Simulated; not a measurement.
## PtTe (zincblende structure)

Level of theory: DFT, r²SCAN, scalar-relativistic, collinear spin; plane waves to 500 eV with PAW datasets, 10×10×10 k-mesh, Gaussian smearing of 0.05 eV. The datasets are the program's generated set soft_2.

```
Pt Te
1.0
     0.00000    2.98767    2.98767
     2.98767    0.00000    2.98767
     2.98767    2.98767    0.00000
Pt Te
1 1
Direct
  0.00000 0.00000 0.00000
  0.25000 0.25000 0.25000
```

This is a trial structure; measured cells of the compound in the Crystallography Open Database are in space groups R-3m, P63/mmc.

Magnetic state: non-magnetic, site spin moments none.

The cell above was scaled in volume, its shape and atoms being fixed by the lattice's symmetry. Energies are counted from the cell above.

Cell and atoms are those of this level's equilibrium.

| V (Å³/atom) | ΔE (meV/atom) | P (GPa) |
| --- | --- | --- |
| 25.60 | 14.1 | 4.4 |
| 26.14 | 3.4 | 2.1 |
| 26.67 | 0.0 | 0.0 |
| 27.20 | 3.1 | -1.8 |
| 27.74 | 11.9 | -3.4 |
| 28.54 | 34.2 | -5.5 |

What do the points give for the equilibrium volume, the bulk modulus and its pressure derivative (third-order Birch–Murnaghan)?

V0 = 26.67 Å³/atom, B0 = 97 GPa, B0′ = 5.3.

B0·V0 = 96.9 GPa × 26.67 Å³ = 16.13 eV/atom sets the scale: near the minimum ΔE ≈ ½ B0 V0 x², with x = V/V0 − 1, and a pressure of 1.0 GPa squeezes the volume by about 1 %. At the ends of the curve: x = −4.0 % predicts 12.9 meV/atom and the run gives 14.1; x = +7.0 % predicts 39.5 meV/atom and the run gives 34.2. Compression costs more and expansion less than the parabola says, since the crystal stiffens as it shrinks; B0′ measures that.

These numbers lack spin–orbit coupling. The run is a metal.

Timing: 6 of the runs behind this (inputs of 2 atoms) took 21 to 64 s of wall time each (median 25 s), on 2 threads of Arm Neoverse V1. Launch command: `dft run input.yaml --threads 2 --pin off --max-ram 2662MiB --backend cpu --events-out ev --progress --plain --runs-dir out`. The hosts were shared with other jobs. The program was a development build.
